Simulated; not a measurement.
The calculation used DFT PBE, scalar-relativistic, plane waves, PAW. All cells share a 420 eV cutoff and Γ-centred k meshes spaced at most about 0.3 Å⁻¹ (about 0.25 or finer for metals, 2π included). Spin is collinear in cells that carry moments; the others ran without spin or lost their moments.

These are static total energies at zero pressure.

Two relaxed structures of Mn2SbN3:

A. (parallel moments up to 2.9 μB)

Space group P6/mmm (No. 191). a = 5.271 Å, b = 5.271 Å, c = 2.812 Å, α = 90.00°, β = 90.00°, γ = 120.00°
| atom | site | symmetry | x | y | z |
| --- | --- | --- | --- | --- | --- |
| Mn | 2d | -6m2 | 0.3333 | 0.6667 | 0.5000 |
| Sb | 1a | 6/mmm | 0.0000 | 0.0000 | 0.0000 |
| N | 3f | mmm | 0.5000 | 0.0000 | 0.0000 |

B. (no moments)

Space group R-3m:H (No. 166). a = 5.654 Å, b = 5.654 Å, c = 9.242 Å, α = 90.00°, β = 90.00°, γ = 120.00°
```json
{"atom": "Mn", "site": "6c", "symmetry": "3m", "x": "0.3333", "y": "0.6667", "z": "0.4458"}
{"atom": "Sb", "site": "3b", "symmetry": "-3m", "x": "0.3333", "y": "0.6667", "z": "0.1667"}
{"atom": "N", "site": "9d", "symmetry": ".2/m", "x": "0.1667", "y": "0.3333", "z": "0.8333"}
```

Question: Which would you expect to be lower, and how large is the difference?

Answer: B is lower, by 132 meV/atom. A has space group P6/mmm (No. 191), 11.3 Å³/atom and no gap on its mesh; B has space group R-3m (No. 166), 14.2 Å³/atom and no gap. The shortest distance is 2.07 Å (Mn–N) in A and 1.71 Å (Mn–N) in B. A holds Sb–Sb chains (shortest 2.81 Å); in B the shortest Sb–Sb distance is 4.49 Å. Their magnetic states differ too. The lower one is the more open, so pressure narrows the difference. Even the lower one lies +0.28 eV/atom against the reference forms of the elements (uncorrected), so neither is stable at this level. In A, Mn has 6 N at 2.07 Å; Sb has 6 N at 2.64 Å and 2 Sb at 2.81 Å; N has 4 Mn at 2.07 Å, 4 N at 2.64 Å and 2 Sb at 2.64 Å. In B, Mn has 3 N at 1.71 Å and 1 Sb at 2.58 Å; around Sb lie 2 Mn at 2.58 Å and 6 N at 2.83 Å; N has 2 Mn at 1.71 Å, 2 Sb at 2.83 Å and 4 N at 2.83 Å. Both come from invented guesses. The lowest form computed isn't among them: it has space group Cm (No. 8), 14.4 Å³/atom and lies 30 meV/atom below the best shown.

These runs have no spin–orbit coupling, which can matter for Sb. A magnetic state wasn't ruled out in cells without spin, among them R-3m. The magnetic state reached may not be the lowest. Cells relaxed within their symmetry can be saddle points. Some types were kept out of the candidates beforehand, so the set may lack a known form.
